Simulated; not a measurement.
Level of theory: DFT PBE, scalar-relativistic, plane waves, PAW. All cells share a 420 eV cutoff and Γ-centred k meshes spaced about 0.3 Å⁻¹ or finer (0.25 for metals, 2π included). No spin polarisation.

These are static total energies at zero pressure.

Two relaxed structures of GeAs₄:

A.

Space group P-3m1 (No. 164). a = 3.832 Å, b = 3.832 Å, c = 18.316 Å, α = 90.00°, β = 90.00°, γ = 120.00°
| atom | site | symmetry | x | y | z |
| --- | --- | --- | --- | --- | --- |
| Ge | 2c | 3m. | 0.0000 | 0.0000 | 0.0681 |
| As | 2d | 3m. | 0.6667 | 0.3333 | 0.8704 |
| As | 2d | 3m. | 0.6667 | 0.3333 | 0.2702 |
| As | 2c | 3m. | 0.0000 | 0.0000 | 0.3405 |
| As | 2d | 3m. | 0.3333 | 0.6667 | 0.4651 |

B.

Space group I4/m (No. 87). a = 8.254 Å, b = 8.254 Å, c = 3.498 Å, α = 90.00°, β = 90.00°, γ = 90.00°
```tsv
atom	site	symmetry	x	y	z
Ge	2a	4/m..	0.0000	0.0000	0.0000
As	8h	m..	0.2162	0.6514	0.5000
```

Task: Which is lower in energy, and by how much?

Result: A is lower, by 211 meV/atom. A has space group P-3m1 (No. 164), 23.3 Å³/atom and no gap on its mesh; B has space group I4/m (No. 87), 23.8 Å³/atom and no gap. Counting As atoms around Ge (those within 1.25 times the shortest such distance or 1.15 times the sum of covalent radii, 1.27 where that leaves under three), A has Ge 3 and B has Ge 4. A holds Ge–Ge pairs (shortest 2.49 Å) and As–As nets (shortest 2.56 Å); B holds As–As chains (shortest 2.45 Å). Both come from trial cells of a structure search.

No dispersion correction is applied, so the spacing and binding between layers, chains or molecules are poorly described (P-3m1), and this can change margins and order among such cells. With atoms moved at random, A came back. B had no clear such test and can be a saddle point.

Wall times, where recorded: PBE cell relaxation (2 runs, 5 to 10 atoms), 2.9 to 4.4 min each on one thread; PBE phonon run, 26 min on 3 threads. They ran on Intel Xeon Platinum 8488C (Sapphire Rapids). Launch command of the longest: `dft run input.yaml --threads 3 --pin off --max-ram 7680MiB --backend cpu --events-out ev --progress --plain --runs-dir out`. Each time covers all that its run computed. The hosts were shared, so the times are rough. The program was a development build.
